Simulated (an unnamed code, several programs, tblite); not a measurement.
Energy against volume for LaSb in the zincblende structure, at fixed shape and fractional coordinates, computed by several methods (PBE and r2SCAN, where shown, with plane waves in the unnamed code); the cell shown is that of r2SCAN. It is cubic, F-43m (No. 216); a = 7.274 Å in the conventional setting, 48.11 Å³ an atom. La has 4 Sb at 3.15 Å; Sb has 4 La at 3.15 Å. These are computed values for a spin-unpolarised cell that may be hypothetical; none is a measurement. Energies count from each curve's lowest point; fits are third-order Birch-Murnaghan.

```yaml
crystal:
  lattice:
    - [0.00000, 3.63697, 3.63697]
    - [3.63697, 0.00000, 3.63697]
    - [3.63697, 3.63697, 0.00000]
  atoms:
    - { symbol: La, position: [0.00000, 0.00000, 0.00000] }
    - { symbol: Sb, position: [0.25000, 0.25000, 0.25000] }
```

PBE, on the shape of its own relaxed cell:
```csv
V (Å³/atom),E (meV/atom)
45.382,19.37
46.831,4.58
48.279,0.00
49.727,4.22
51.176,16.01
```
V₀ = 48.27 Å³ an atom and B₀ = 32 GPa.

GFN2-xTB (tblite), on the shape of the cell shown, as a cluster of 64 atoms at the zone centre:
```csv
V (Å³/atom),E (meV/atom)
42.335,0.00
45.222,189.06
48.108,364.02
50.995,522.23
53.881,665.06
```
The lowest point is an end point, so the minimum isn't bracketed.

r2SCAN, on the shape of its own relaxed cell:

| V (Å³/atom) | E (meV/atom) |
| --- | --- |
| 45.222 | 21.35 |
| 46.665 | 5.23 |
| 48.108 | 0.00 |
| 49.552 | 4.17 |
| 50.995 | 16.48 |

V₀ = 48.15 Å³ an atom and B₀ = 35 GPa.

light PBE (260 eV, its own mesh), on the shape of the cell shown:
```csv
V (Å³/atom),E (meV/atom)
44.260,103.45
46.184,19.81
48.108,0.00
50.033,19.98
51.957,77.47
53.881,115.71
```
The points scatter about a smooth fit, as a low cutoff and a light mesh can make them, so no fit is quoted.

Wall-clock times, where recorded: PBE single point in the unnamed code (11 runs, 2 atoms), 0.68 to 2.8 s each on 2 threads; r2SCAN single point in the unnamed code (5 runs, 2 atoms), 6.2 to 6.6 s each on 2 threads. They ran on Arm Neoverse N1. Each time covers all that its run computed. The hosts were shared, and the unnamed code was a development build.
